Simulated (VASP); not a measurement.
Wanted: the native input for a VASP 6.6.1 run.

```
Task                   : relaxation of the atoms
Functional             : PBEsol
Potentials or basis    : VASP PAW PBE potentials, release 64 (Cl)
Cutoff                 : 400 eV
k mesh                 : 1 × 1 × 1
Occupations            : gaussian, width 0.02 eV
Spin                   : no spin polarisation
Further INCAR settings : ALGO = Normal; EDIFF = 1e-07; ISYM = 0; IBRION = 2; EDIFFG = -0.005; NSW = 90
```

The structure of Cl2 lies in POSCAR:

```
Cl
1.0
   10.0000000000      0.0000000000      0.0000000000
    0.0000000000     10.5000000000      0.0000000000
    0.0000000000      0.0000000000     11.0000000000
Cl
2
Direct
    0.5000000000      0.5000000000      0.4095454500
    0.5000000000      0.5000000000      0.5904545500
```

These files were run (other wordings do the same):

INCAR

```
ALGO = Normal ; EDIFF = 1E-7
EDIFFG = -0.005 ; ENCUT = 400
GGA = PS ; IBRION = 2
ISIF = 2 ; ISMEAR = 0
ISYM = 0 ; LASPH = T
LCHARG = F ; LREAL = F
LWAVE = F ; NELM = 80
NSW = 90 ; PREC = Accurate
SIGMA = 0.02
```

KPOINTS

```
k-points
0
Gamma
  1 1 1
```

Potentials or basis: VASP PAW PBE potentials, release 64 (Cl).

Command:

```console
$ cat potpaw_PBE.64/Cl/POTCAR > POTCAR
$ mpirun -np 1 vasp_std > vasp.out
```

It gave:

| Property | Result |
| --- | --- |
| Energy gained by relaxing | 0.5 meV/atom |
| Ionic steps | 3 |
| Gap between the frontier levels | 3.12 eV |

It took 78 s on 1 thread of Intel(R) Xeon(R) 6975P-C (Granite Rapids), with other jobs on the host, peak memory 0.72 GiB.
